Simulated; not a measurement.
**Energy ranking of Be₂CoO₃ structures**

Computed with DFT PBE, scalar-relativistic, plane waves, PAW. Settings: cutoff 420 eV, Γ-centred meshes spaced at most about 0.3 Å⁻¹, and about 0.25 Å⁻¹ or finer for metals (2π included), Gaussian smearing. Spin is collinear in cells that carry moments; the others ran without spin or lost their moments.

The zero of energy is the elements' standard structures at the same level (O₂ as a molecule); no fitted shifts are applied.

Temperature and zero-point effects are left out. The comparison covers the computed candidates alone. The k mesh leaves some 4 meV/atom of noise in the energy of each metallic cell. No dispersion correction is applied, so the spacing and binding between layers, chains or molecules are poorly described (P3m1 at 11.6 Å³/atom, P4mm), and this can change margins and order among such cells. In such compounds of Co a zero gap at this level may well be an artefact, since no Hubbard U is applied. In P3m1 at 8.0 Å³/atom, P3m1 at 11.6 Å³/atom an odd number of electrons in the primitive cell allows no gap without spin; a larger cell or a magnetic state could open one. A magnetic state wasn't ruled out in cells without spin, among them P3m1 at 11.6 Å³/atom. The magnetic state reached may not be the lowest.

Invented guesses were relaxed alike, and ends that match in structure, energy and magnetic state were merged. ΔE counts from the first row. Coordination counts O atoms around Be and Co (those within 1.25 times the shortest such distance or 1.15 times the sum of covalent radii; a plus sign parts nearer from farther groups; a slash parts the counts of unlike sites). The ends were matched against large subsets of the Crystallography Open Database and the Materials Project, so a missing match doesn't prove that a structure is unreported.

| # | reached from | type and space group | atoms | Å³/atom | coordination | ΔE (meV/atom) | gap on mesh (eV) | moments | in databases |
| --- | --- | --- | --- | --- | --- | --- | --- | --- | --- |
| 1 | Be/Co ordered on a cell of MnS | P3m1 (No. 156) | 12 | 8.1 | Be 4, Co 4 | 0 | 0.00 | opposed, 2.3 μB | no match |
| 2 | Be/Co ordered on a cell of MnS, changed on relaxing | Cm (No. 8) | 12 | 8.1 | Be 4, Co 4 | 6 | 0.00 | opposed, 1.7 μB | no match |
| 3 | Be/Co ordered on a cell of MnS | P3m1 (No. 156) | 6 | 8.0 | Be 4, Co 3+1 | 23 | 0.00 | none | no match |
| 4 | Mo2SeS3 type (P3m1) | P3m1 (No. 156) | 6 | 11.6 | Be 3, Co 3 | 126 | 0.00 | none | no match |
| 5 | Be/Co ordered on a cell of Ni3O4 and O/vacancy on O | Pm (No. 6) | 6 | 11.0 | Be 3/4, Co 3 | 134 | 0.00 | parallel, 2.3 μB | no match |
| 6 | Dy2CuAg3 type (P4mm) | P4mm (No. 99) | 6 | 11.0 | Be 5, Co 4 | 421 | 0.00 | parallel, 1.1 μB | no match |
| 7 | random cell | R-3m (No. 166) | 6 | 11.9 | Be 3, Co 6 | 618 | 0.00 | parallel, 2.2 μB | no match |

The first two are tied within the noise. The first: Space group P3m1 (No. 156), trigonal, a = 2.732 Å, c = 7.479 Å. Be on its first site is surrounded by 4 O at 1.63–1.67 Å; Be on its second site has 4 O at 1.66 Å; around Co lie 4 O at 1.95–1.97 Å; O on its first site has 4 Be at 1.66–1.67 Å; around O on its second site lie 3 Be at 1.66 Å and 1 Co at 1.97 Å; 1 more site not described. The opposed moments need a cell of 12 atoms. Its energy over the elements is −1.98 eV/atom. It lies below the elements, which doesn't yet make it stable against other compounds or structures. An observed structure of this formula, if there is one, may be missing.

```
Be Co O
1.0
     2.73240    0.00000    0.00000
    -1.36620    2.36632    0.00000
     0.00000    0.00000   14.95858
Be Co O
4 2 6
Direct
  0.00000 0.00000 0.00896
  0.66667 0.33333 0.15635
  0.00000 0.00000 0.50896
  0.66667 0.33333 0.65635
  0.33333 0.66667 0.32292
  0.33333 0.66667 0.82292
  0.66667 0.33333 0.04563
  0.33333 0.66667 0.19124
  0.66667 0.33333 0.54563
  0.33333 0.66667 0.69124
  0.00000 0.00000 0.39991
  0.00000 0.00000 0.89991
```

The second: Space group Cm (No. 8), monoclinic, a = 4.789 Å, b = 2.762 Å, c = 7.353 Å, β = 90.6°. Be on its first site has 4 O at 1.65–1.68 Å; Be on its second site is surrounded by 4 O at 1.67–1.68 Å; around Co lie 4 O at 1.86–1.99 Å; O on its first site is surrounded by 4 Be at 1.68 Å; 2 more sites not described. Counting O atoms around Be and Co, the first and the second both have Be 4, Co 4. The first is the arrangement of the second in a distorted form. Cells relaxed within their symmetry can be saddle points.

Space group Cm (No. 8). a = 4.789 Å, b = 2.762 Å, c = 7.353 Å, α = 90.00°, β = 90.59°, γ = 90.00°
```json
{"atom": "Be", "site": "2a", "symmetry": "m", "x": "0.0027", "y": "0.0000", "z": "0.9831"}
{"atom": "Be", "site": "2a", "symmetry": "m", "x": "0.1651", "y": "0.5000", "z": "0.6845"}
{"atom": "Co", "site": "2a", "symmetry": "m", "x": "0.3298", "y": "0.0000", "z": "0.3463"}
{"atom": "O", "site": "2a", "symmetry": "m", "x": "0.1685", "y": "0.5000", "z": "0.9123"}
{"atom": "O", "site": "2a", "symmetry": "m", "x": "0.3298", "y": "0.0000", "z": "0.6169"}
{"atom": "O", "site": "2a", "symmetry": "m", "x": "0.0041", "y": "0.0000", "z": "0.2070"}
```

Some structure types and database cells were kept out of the candidates from the start, so a known form may be missing.
